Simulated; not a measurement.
**Notes on Ta$_{3}$As**

```yaml
crystal:
  lattice:
    - [4.63884, 0.00000, 0.00000]
    - [-2.31942, 4.01735, 0.00000]
    - [0.00000, 0.00000, 8.10417]
  atoms:
    - { symbol: As, position: [0.33330, 0.66670, 0.25000] }
    - { symbol: As, position: [0.66660, 0.33330, 0.75000] }
    - { symbol: Ta, position: [0.00000, 0.00000, 0.25000] }
    - { symbol: Ta, position: [0.00000, 0.00000, 0.75000] }
    - { symbol: Ta, position: [0.33330, 0.66670, 0.58330] }
    - { symbol: Ta, position: [0.66660, 0.33330, 0.08330] }
    - { symbol: Ta, position: [0.33330, 0.66670, 0.91670] }
    - { symbol: Ta, position: [0.66670, 0.33340, 0.41670] }
```

The numbers come from plane-wave PAW DFT: PBE, no spin polarisation, 420 eV, 6×6×3 Γ-centred k points, methfessel-paxton occupations (width 0.0374 eV). Nothing was relaxed.

(1) What happens at the Fermi level?

(2) What is the formation energy?

(3) Which atom feels the largest force, and which way?

(4) Describe some of the short contacts.

Origin: a known structure type with other elements, at an estimated volume, so it need not be a known compound. Caveats: many states at the Fermi level without spin polarisation, so a magnetic state may lie lower.

Results:

(1) It is a metal, with about 5.9 states/eV a cell as the mean within 0.25 eV of the Fermi level, mostly Ta d (73 %).

(2) 0.19 eV an atom against the elements' usual phases (free molecules for gases, crystals otherwise, with no correction for O₂ or N₂), so at this geometry it isn't bound against them. Relaxing would lower it.

(3) The largest is on Ta6 (and as large on other atoms): 1.37 eV/Å, components (0.00, 0.00, -1.37). It makes 0° with the line to a nearest neighbour, As2 at 2.70 Å, pointing towards it.

(4) As–Ta at 2.68 Å: least valence density 0.35 e/Å³ and ELF 0.23 there. Ta–Ta at 2.70 Å: least valence density 0.46 e/Å³ and ELF 0.45 there. Both are smooth PAW fields, read partly inside the augmentation spheres.

Timing: the run behind this (8 atoms in its input) took 2.5 min of wall time on one thread (processor not recorded). The program was a development build.
